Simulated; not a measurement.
An input (plane waves, PAW) for LaTe₂ in the UAs2-type structure that has something wrong with it:

```yaml
crystal:
  lattice:
    - [4.5758788848, 0.0, 0.0]
    - [0.0, 4.5758788848, 0.0]
    - [0.0, 0.0, 9.2544643921]
  atoms:
    - { symbol: La, position: [0.5, 0.0, 0.2735074517] }
    - { symbol: La, position: [0.0, 0.5, 0.7264925483] }
    - { symbol: Te, position: [0.5, 0.0, 0.6341231938] }
    - { symbol: Te, position: [0.0, 0.5, 0.3658768062] }
    - { symbol: Te, position: [0.0, 0.0, 0.0] }
    - { symbol: Te, position: [0.5, 0.5, 0.0] }
basis:
  ecutwfc: 420
  ecutrho_ratio: 4
kpoints:
  mp_grid: { grid: [1, 1, 1] }
hamiltonian:
  xc: pbe
scf:
  occupations: { method: gaussian, width: 0.05 }
  max_iter: 60
output:
  forces: true
  stress: true
```

Launched as:
```sh
dft run input.yaml --threads 4 --pin off --max-ram 8192MiB --backend cpu --events-out ev --progress --plain --runs-dir out
```

What the program printed:

SCF trace (energy estimate counted from the last row):
```tsv
iteration	ΔE (eV)	density residual (eV)
1	-1.440	1.29e1
2	-1.132	2.06e1
3	-0.078	2.42e0
4	-0.152	4.34e0
5	-0.365	7.20e0
6	-0.054	2.72e0
7	-0.020	9.64e-1
8	-2.8e-03	1.54e-1
9	-2.0e-03	1.10e-1
10	-4.1e-04	2.00e-2
11	-2.3e-04	8.79e-3
12	-8.5e-05	1.45e-3
13	-6.0e-05	5.65e-5
14	0.000	1.67e-6
15	0.000	6.68e-7
16	0.000	1.01e-7
```

```
SCF 1 converged in 16 iterations: F = -40418.309156 eV  dr2 = 1.01e-7
SCF converged after 16 iterations
Free energy (F): -40418.309156 eV
E sigma→0 (E₀):  -40418.273449 eV
Entropy (-TS):   -0.071415 eV (-11.903 meV/atom)
Fermi energy:    11.057376 eV
--- Forces (eV/Å), atoms counted from 1 ---
  atom   1  La     0.00000000     0.00000000    -1.24168557
  atom   2  La     0.00000000     0.00000000     1.24168557
  atom   3  Te     0.00000000     0.00000000    -0.41264808
  atom   4  Te     0.00000000     0.00000000     0.41264808
  atom   5  Te     0.00000000     0.00000000     0.00000000
  atom   6  Te     0.00000000     0.00000000     0.00000000
--- Stress (GPa, compression-positive) ---
       10.856010       0.000000       0.000000
        0.000000      10.856010       0.000000
        0.000000       0.000000       0.288445
  P = ⅓ Tr σ = 7.3335 GPa (73.335 kbar)
```

Task: What is wrong with it?

Result: One k-point for a small cell. Against the sound input: kpoints.mp_grid.grid: [6, 6, 4] → [1, 1, 1] (the cap on iterations is only a precaution).

The run converged all the same; its pressure of 7 GPa shows the fault against the sound run's. Its energy lies 1691 meV/atom from the sound one. Cost: 0.5 s on 4 threads of Intel(R) Xeon(R) 6975P-C (Granite Rapids), with other jobs on the host, peak memory 0.41 GiB. The run before the change (PBE, 420 eV, 6×6×4 mesh) gave:

```tsv
run	P (GPa)	gap on the mesh (eV)	cell moment (μB)	largest force component (eV/Å)
sound	0.0	metal	–	0.004
spoiled	7.3	0.03	–	1.242
```

The start was a prototype's sites filled with these elements; the Crystallography Open Database holds the compound in this structure.
